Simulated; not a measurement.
These are results of an electronic-structure code, DFT PBE, scalar-relativistic, plane waves, PAW, not measurements. All cells share a 420 eV cutoff and Γ-centred k meshes spaced at most about 0.3 Å⁻¹ (about 0.25 or finer for metals, 2π included). Spin is collinear in cells that carry moments; the others ran without spin or lost their moments.

Temperature and zero-point effects are left out.

Two forms of HfTi2S4 were relaxed alike.

A. (no moments)

```
CELL_PARAMETERS angstrom
3.36586 0.00000 0.00000
-1.68293 2.91492 0.00000
0.00000 0.00000 12.90957
ATOMIC_POSITIONS crystal
Hf 0.00000 0.00000 0.00000
Ti 0.00000 0.00000 0.73675
Ti 0.00000 0.00000 0.26325
S 0.66667 0.33333 0.86559
S 0.33333 0.66667 0.13441
S 0.66667 0.33333 0.37141
S 0.33333 0.66667 0.62859
```

B. (parallel moments up to 0.6 μB)

```
CELL_PARAMETERS angstrom
6.76891 -1.71650 0.00000
6.76891 1.71650 0.00000
-2.75338 0.00000 5.45244
ATOMIC_POSITIONS crystal
Hf 0.25511 0.25511 0.27092
Ti 0.74556 0.74556 0.72628
Ti 0.00005 0.00005 0.00524
S 0.12071 0.12071 0.45352
S 0.88247 0.88247 0.56164
S 0.37185 0.37185 0.03016
S 0.62426 0.62426 0.95224
```

Problem. Which form is favoured at zero pressure, and by what margin per atom?

Solution. B is lower, by 89 meV/atom. A has space group P-3m1 (No. 164), 18.1 Å³/atom and no gap on its mesh; B has space group Cm (No. 8), 18.1 Å³/atom and no gap. Their magnetic states differ too, which can make part of the margin. In A, Hf is surrounded by 6 S at 2.61 Å, 6 Hf at 3.37 Å and 2 Ti at 3.40 Å; Ti is surrounded by 3 S at 2.39 Å, 3 S at 2.56 Å, 6 Ti at 3.37 Å and 1 Hf at 3.40 Å; S on its first site is surrounded by 3 Ti at 2.56 Å and 3 Hf at 2.61 Å; 1 more site not described. In B, Hf is surrounded by 6 S at 2.51–2.60 Å, 1 Ti at 3.08 Å and 2 Ti at 3.32 Å; Ti on its first site has 6 S at 2.46–2.58 Å, 1 Ti at 3.08 Å and 2 Hf at 3.32 Å; around S on its first site lie 3 Ti at 2.46–2.48 Å and 1 Hf at 2.53 Å; 4 more sites not described. Both come from invented guesses.

Weakly bound directions are ill-defined at this level, which has no dispersion term (P-3m1), and this can change margins and order among such cells. Spin–orbit coupling, which can matter for Hf, is left out. Another magnetic order may lie lower. Cells relaxed within their symmetry can be saddle points.
